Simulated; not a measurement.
## CaSe, a known structure type with other elements, at an estimated volume

```
CELL_PARAMETERS angstrom
0.00000 2.98159 2.98159
2.98159 0.00000 2.98159
2.98159 2.98159 0.00000
ATOMIC_POSITIONS crystal
Ca 0.00000 0.00000 0.00000
Se 0.50000 0.50000 0.50000
```

Level: r2SCAN, no spin polarisation; 500 eV; 7×7×7 Γ-centred mesh; fermi-dirac occupations (width 0.1 eV); the program, fixed geometry.

Task: Is the cell too large or too small?

Result: The pressure is -0.7 GPa (compression positive), so with the atoms held at these fractions the cell would first shrink.

Task: What is the formation energy?

Result: -2.32 eV an atom against the elements' usual phases (free molecules for gases, crystals otherwise, with no correction for O₂ or N₂), so it is bound against them; other compounds may still compete. Relaxing would lower it.

Task: Describe some of the short contacts.

Result: Ca–Se at 2.98 Å: least valence density 0.15 e/Å³ and ELF 0.11 there, a closed-shell (ionic or weak) contact. Both are smooth PAW fields, read partly inside the augmentation spheres.

Task: Give the Bader charges.

Result: Bader charges in e: Ca +1.51, Se -1.51. In the mean Ca gives up most and Se takes most.

Task: What is the band gap?

Result: The gap is 2.55 eV, indirect (the least direct gap found is 3.48 eV).

Origin: a known structure type with other elements, at an estimated volume, so it need not be a known compound.

Time and hardware: the run behind this (2 atoms in its input) took 8.8 s of wall time on one thread (processor not recorded). The program was a development build.
